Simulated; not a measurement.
**CsCl (CsCl type) under strain**

CsCl (CsCl type), relaxed with r2SCAN in a PAW code. The symmetry is Pm-3m (No. 221, cubic); a = 4.141 Å in the conventional setting, 35.50 Å³ an atom. Around Cs lie 8 Cl at 3.59 Å; around Cl lie 8 Cs at 3.59 Å.

The axes x, y and z are those of this cell:
```
Cs Cl
1.0
     4.14068    0.00000    0.00000
     0.00000    4.14068    0.00000
     0.00000    0.00000    4.14068
Cs Cl
1 1
Cartesian
  0.0000 0.0000 0.0000
  2.0703 2.0703 2.0703
```

Unstrained: The PBE gap is direct at Γ: 5.214 eV. r2SCAN gives a direct gap of 5.913 eV at Γ. With HSE06 the gap is 6.527 eV and direct, at Γ. Meshes: PBE 6×6×6, r2SCAN 6×6×6, HSE06 4×4×4. Strains are changes of length per length. After each strain the atoms were relaxed again with r2SCAN in this cell and within any symmetry left, so distortions that break it or need a larger cell weren't tested; points keep the names that they have in the unstrained zone. No spin polarisation and no zero-point or thermal motion.

Changes of the least gap in eV (an overlap counts as a negative gap):
```tsv
strain	volume change (%)	space group	PBE	r2SCAN	HSE06	energy rise, r2SCAN (meV/atom)
uniaxial +2.93 % along z	+2.9	P4/mmm	-0.174	-0.128	-0.185	3.4
isotropic +3.2 % on every length	+9.9	Pm-3m	-0.402	-0.347	-0.432	16.4
biaxial +4.13 % in x and y, z held	+8.4	P4/mmm	-0.447	-0.396	-0.475	15.7
```

Uniaxial +2.93 % along z, other directions held. HSE06: the gap goes from 6.527 to 6.342 eV (-0.185 eV); with r2SCAN the top three valence levels at Γ, degenerate before, become 2+1 from the top over 85 meV. Stress change with r2SCAN, compression positive: xx -0.23, yy -0.23, zz -1.02 GPa.

Isotropic +3.2 % on every length. HSE06: the gap goes from 6.527 to 6.095 eV (-0.432 eV). Stress change with r2SCAN, compression positive: xx -1.35, yy -1.35, zz -1.35 GPa. For HSE06, dE_g/d ln V = -4.6 eV over this step.

Biaxial +4.13 % in x and y, z held. HSE06: the gap goes from 6.527 to 6.052 eV (-0.475 eV); with r2SCAN the top three valence levels at Γ, degenerate before, become 1+2 from the top over 123 meV. Stress change with r2SCAN, compression positive: xx -1.55, yy -1.55, zz -0.49 GPa.

The runs are scalar-relativistic, without spin-orbit coupling.

The meshes of the hybrids are coarse, so their gaps aren't converged to the digits shown.

The splittings at Γ are without spin-orbit coupling, which regroups them where it is of like size.

Wall-clock times with 2 atoms in the input: PBE band structure, 1.2 s on 2 threads; PBE single point (3 runs), 1.5 to 2.3 s each on 4 threads; PBE relaxation, 2.1 s on 2 threads; r2SCAN single point (4 runs), 2 to 5 s each on 2 to 4 threads; r2SCAN relaxation, 6.2 s on 2 threads; HSE06 single point (4 runs), 20 to 47 s each on 2 to 4 threads. They ran on Arm Neoverse V2 (where recorded). Launch command of the longest: `dft run input.yaml --threads 4 --pin off --max-ram 3686MiB --backend cpu --events-out ev --progress --plain --runs-dir out`. This isn't a like-for-like benchmark. Some hosts were shared, so the times are rough. The program was a development build.
